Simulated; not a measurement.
Method: DFT PBE, scalar-relativistic, plane waves, PAW. Several structures of Ti4Pb were relaxed, and the powder pattern of one of them was computed from 10° to 70° in 2θ (λ = 1.5406 Å; lines under 1 % are left out).

Cu Kα1 powder pattern (kinematic, no thermal factors).
2θ (°) (relative intensity): 15.32 (42), 23.06 (24), 30.92 (14), 33.23 (12), 34.15 (100), 36.78 (98), 38.92 (31), 40.84 (76), 46.02 (36), 47.13 (1), 52.09 (9), 55.61 (2), 58.88 (25), 59.37 (27), 59.96 (9), 61.71 (8), 64.42 (2), 64.56 (9), 66.34 (16), 68.45 (9), 69.76 (2)

Task: Which structure gives it?
A.

```
Ti Pb
1.0
     3.11066    0.00000    0.00000
    -1.55533    2.69391    0.00000
     0.00000    0.00000   11.56029
Ti Pb
4 1
Direct
  0.33333 0.66667 0.78480
  0.33333 0.66667 0.40157
  0.66667 0.33333 0.21520
  0.66667 0.33333 0.59843
  0.00000 0.00000 0.00000
```

B.

```
Ti Pb
1.0
     2.44893   -1.79872    0.00000
     2.44893    1.79872    0.00000
    -1.34033    0.00000   10.93058
Ti Pb
4 1
Cartesian
  1.4301 0.0000 3.0594
  0.1219 0.0000 9.8950
  2.1275 0.0000 7.8711
  3.4356 0.0000 1.0356
  -0.6702 0.0000 5.4653
```

C.

```
Ti Pb
1.0
     4.70748    0.00000    0.00000
     0.00000    4.70748    0.00000
     0.00000    0.00000    4.70748
Ti Pb
4 1
Direct
  0.00000 0.00000 0.00000
  0.50000 0.00000 0.00000
  0.00000 0.50000 0.00000
  0.00000 0.00000 0.50000
  0.50000 0.50000 0.50000
```

Result: A. Its strongest line, at 2θ = 34.15°, has d = λ/(2 sin θ) = 2.624 Å and is the (1 0 1) reflection of the conventional P-3m1 cell with a = 3.111 Å, c = 11.560 Å. The others have their strongest lines at 36.1° (B); 26.8° (C).

The cells needn't be stable.
